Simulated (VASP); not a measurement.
## SnS: RPA correlation energy with PBE

SnS:

```
CELL_PARAMETERS angstrom
1.85431 -2.65031 0.00000
1.85431 2.65031 0.00000
0.00000 0.00000 5.19418
ATOMIC_POSITIONS crystal
Sn 0.00000 0.00000 0.00000
S 0.50000 0.50000 0.50000
```

The cell was built by a generator and needn't be a form met in nature.

```
Program                         : VASP 6.6.1
Task                            : RPA correlation energy
Functional                      : PBE
Potentials or basis             : VASP PAW PBE potentials, release 64 (Sn_d_GW, S_GW)
Cutoff                          : 400 eV
k mesh                          : 4 × 4 × 3
Occupations                     : gaussian, width 0.05 eV
Spin                            : no spin polarisation
Cutoff of the response function : 250
Frequency points                : 8
Further INCAR settings          : ALGO = ACFDT; EDIFF = 1e-08; NBANDS = 936
```

- Band gap on the k mesh, mean-field level: none (metal or under the smearing width)
- RPA correlation energy: -14.131 eV/atom
- RPA total energy per cell: -42.605 eV
- RPA correlation energy per cell: -28.261 eV

Levels at points of the mesh, in eV from the Fermi level:
| k point | band 7 | band 8 | band 9 | band 10 | band 11 | band 12 | band 13 | band 14 |
| --- | --- | --- | --- | --- | --- | --- | --- | --- |
| (0.00, 0.00, 0.00) | -8.40 | -4.64 | -0.11 | 0.72 | 4.14 | 6.48 | 6.70 | 7.10 |
| (0.50, 0.00, 0.00) | -6.90 | -2.96 | -2.62 | -2.25 | 0.10 | 0.61 | 4.69 | 8.96 |
| (0.50, 0.50, 0.00) | -4.64 | -4.30 | -2.19 | -2.01 | -1.40 | 2.37 | 4.55 | 4.61 |

Run time: 43 min on 1 thread of Intel(R) Xeon(R) Platinum 8488C (Sapphire Rapids), on a shared host, peak memory 1 GiB.

Caveat: the k mesh is coarse (spacing up to 0.52 Å⁻¹), so the values aren't converged; the ground state has no gap, which makes the many-body step unreliable.
